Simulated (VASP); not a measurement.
# Rh: convergence, relaxation of the cell

Rh, Fm-3m (no. 225), 1 atom in the cell. VdW-DF-cx; PAW potentials Rh_pv (PBE set). VASP 6.6.1. The cell is changed on purpose: volume scaled by 1.02.

Wanted: cell volume within 0.2 %; lattice lengths within 0.1 %; shortest distances from each atom, periodic images included within 0.005 Å.

What the run is for: cell.

The series start from Plane-wave cutoff (eV): 370; Smearing width (eV): 0.1; k-point mesh: 13 × 13 × 13; Relaxation passes: 2; Ionic threshold (EDIFFG): -0.005; Precision mode (PREC): Accurate; Relaxation algorithm: IBRION=2 POTIM=0.5; Electronic threshold (eV): 1e-6. Each series keeps the choices made before it, and each single choice may use up half of a tolerance. Times cover all steps of a run.

## Plane-wave cutoff (eV)

| Plane-wave cutoff (eV) | Cell volume (Å³) | Lattice lengths, largest deviation against the largest value | Shortest distances from each atom, periodic images included, largest deviation (Å) | Time (s) |
|---|---|---|---|---|
| 240 | 12.91 | 1.6 % | 0.0437 | 35 |
| 280 | 13.54 | 0.06 % | 0.0016 | 33 |
| 320 | 13.51 | 0.14 % | 0.0037 | 34 |
| 370 | 13.48 | 0.2 % | 0.0054 | 48 |
| 430 | 13.55 | 0.04 % | 0.0011 | 51 |
| 510 | 13.57 | 0.00037 % | 0.0000 | 51 |
| 640 (reference) | 13.57 | 0 % | 0.0000 | 78 |

Chosen: 510, the loosest value from which every tighter one stays within half of the tolerance.

## Smearing width (eV)

| Smearing width (eV) | Cell volume (Å³) | Lattice lengths, largest deviation against the largest value | Shortest distances from each atom, periodic images included, largest deviation (Å) | Time (s) |
|---|---|---|---|---|
| 0.4 | 13.56 | 0.003 % | 0.0001 | 50 |
| 0.3 | 13.57 | 0.0026 % | 0.0001 | 58 |
| 0.2 | 13.57 | 0.0019 % | 0.0001 | 58 |
| 0.15 | 13.57 | 0.00075 % | 0.0000 | 57 |
| 0.1 | 13.57 | 0.00075 % | 0.0000 | 51 |
| 0.05 (reference) | 13.57 | 0 % | 0.0000 | 58 |

Chosen: 0.4.

These runs use the 13 × 13 × 13 mesh, and narrower widths need denser meshes.

## k-point mesh

| k-point mesh | Cell volume (Å³) | Lattice lengths, largest deviation against the largest value | Shortest distances from each atom, periodic images included, largest deviation (Å) | Time (s) |
|---|---|---|---|---|
| 5 × 5 × 5 | 13.72 | 0.4 % | 0.0106 | 31 |
| 7 × 7 × 7 | 13.5 | 0.15 % | 0.0041 | 38 |
| 9 × 9 × 9 | 13.56 | 0.00075 % | 0.0000 | 43 |
| 11 × 11 × 11 | 13.57 | 0.031 % | 0.0008 | 49 |
| 13 × 13 × 13 | 13.56 | 0.0071 % | 0.0002 | 50 |
| 16 × 16 × 16 (reference) | 13.56 | 0 % | 0.0000 | 75 |

Chosen: 9 × 9 × 9.

## Relaxation passes

| Relaxation passes | Cell volume (Å³) | Lattice lengths, largest deviation against the largest value | Shortest distances from each atom, periodic images included, largest deviation (Å) |
|---|---|---|---|
| 1 | 13.56 | 0 % | 0.0000 |
| 2 | 13.56 | 0 % | 0.0000 |
| 3 (reference) | 13.56 | 0 % | 0.0000 |

Chosen: 1.

## Ionic threshold (EDIFFG)

| Ionic threshold (EDIFFG) | Cell volume (Å³) | Lattice lengths, largest deviation against the largest value | Shortest distances from each atom, periodic images included, largest deviation (Å) |
|---|---|---|---|
| -0.05 | 13.57 | 0.025 % | 0.0007 |
| -0.02 | 13.56 | 0 % | 0.0000 |
| -0.01 | 13.56 | 0 % | 0.0000 |
| -0.005 | 13.56 | 0 % | 0.0000 |
| -0.002 (reference) | 13.56 | 0 % | 0.0000 |

Chosen: -0.05.

## Precision mode (PREC)

| Precision mode (PREC) | Cell volume (Å³) | Lattice lengths, largest deviation against the largest value | Shortest distances from each atom, periodic images included, largest deviation (Å) | Time (s) |
|---|---|---|---|---|
| Normal | 13.57 | 0 % | 0.0000 | 17 |
| Accurate (reference) | 13.57 | 0 % | 0.0000 | 29 |

Chosen: Normal.

## Relaxation algorithm

| Relaxation algorithm | Cell volume (Å³) | Lattice lengths, largest deviation against the largest value | Shortest distances from each atom, periodic images included, largest deviation (Å) | Time (s) |
|---|---|---|---|---|
| IBRION=2 POTIM=0.5 | 13.57 | 0 % | 0.0000 | 17 |
| IBRION=2 POTIM=0.2 | 13.56 | 0.023 % | 0.0006 | 16 |
| IBRION=1 POTIM=0.5 | 13.56 | 0.019 % | 0.0005 | 19 |
| IBRION=1 POTIM=0.2 | 13.57 | 0.0063 % | 0.0002 | 16 |

Chosen: IBRION=2 POTIM=0.5; no other choice that stays within half of the tolerance saves 30 % of the time.

## Electronic threshold (eV)

| Electronic threshold (eV) | Cell volume (Å³) | Lattice lengths, largest deviation against the largest value | Shortest distances from each atom, periodic images included, largest deviation (Å) | Time (s) |
|---|---|---|---|---|
| 0.0001 | 13.57 | 0.0045 % | 0.0001 | 15 |
| 1e-5 | 13.57 | 0.0037 % | 0.0001 | 15 |
| 1e-6 | 13.57 | 0 % | 0.0000 | 17 |
| 1e-7 (reference) | 13.57 | 0 % | 0.0000 | 17 |

Chosen: 0.0001.

## All choices together

| Input | Cell volume (Å³) | Lattice lengths, largest deviation against the largest value | Shortest distances from each atom, periodic images included, largest deviation (Å) | Time (s) |
|---|---|---|---|---|
| the program's defaults (naive) | 13.19 | 0.94 % | 0.0253 | 6.0 |
| chosen settings | 13.57 | 0.006 % | 0.0002 | 15 |
| reference settings throughout | 13.57 | 0 % | 0.0000 | 136 |

The tolerance is met.

Values of the reference run: Lattice lengths: 2.677, 2.677, 2.677 Å; Shortest distances from each atom, periodic images included: 2.677, 2.677, 2.677, 2.677 Å.

## The input

INCAR.step1:
```
SYSTEM = Rh
GGA = CX
LUSE_VDW = .True.
AGGAC = 0.0
ISMEAR = 1
SIGMA = 0.4
LWAVE = .False.
LCHARG = .False.
NSW = 80
PREC = Normal
LASPH = .True.
LREAL = .False.
ALGO = Normal
EDIFF = 1E-4
NELM = 120
GGA_COMPAT = .False.
IBRION = 2
ISIF = 3
EDIFFG = -0.05
NELMIN = 4
ENCUT = 510
POTIM = 0.5
```

INCAR.step2, as INCAR.step1 but for:
```
- NSW = 80
- IBRION = 2
- ISIF = 3
- EDIFFG = -0.05
- NELMIN = 4
- POTIM = 0.5
+ ISIF = 2
```

KPOINTS:
```
Automatic mesh
0
Gamma
  9 9 9
  0 0 0
```

POSCAR.step1:
```
Rh
1.0
    0.0000000000      1.9104189093      1.9104189093
    1.9104189093      0.0000000000      1.9104189093
    1.9104189093      1.9104189093      0.0000000000
Rh
1
Direct
    0.0000000000      0.0000000000      0.0000000000
```

Commands (each step's output is kept before the next begins):
```
cat potpaw_PBE.64/Rh_pv/POTCAR > POTCAR
cp INCAR.step1 INCAR
cp POSCAR.step1 POSCAR
mpirun -np 1 vasp_std > vasp.out
cp CONTCAR POSCAR
cp INCAR.step2 INCAR
mpirun -np 1 vasp_std > vasp.out
```

The chosen input took VASP 6.6.1 15 s on 1 core (AMD EPYC 9R45 (Zen 5)), a shared host.

## An input that fails: cutoff far too low, on coarse grids (PREC = Low)

VASP's message: Orbital orthonormalization failed in the inversion of matrix LAPACK: Routine ZPOTRF failed! kpoint: 1 spin: 1 Possible solutions for this issue are: - Please check whether the atoms are too close to each other. - Decreasing POTIM might help during relaxations or MDs. - Deleting CHGCAR or WAVECAR if incompatible with the structure. - Try calculating without symmetrizing (ISYM = 0 or ISYM = -1). ….

Changes against the starting input:
```
(all steps)
- PREC = Accurate
- NELM = 120
- ENCUT = 370
+ PREC = Low
+ NELM = 73
+ ENCUT = 170
```
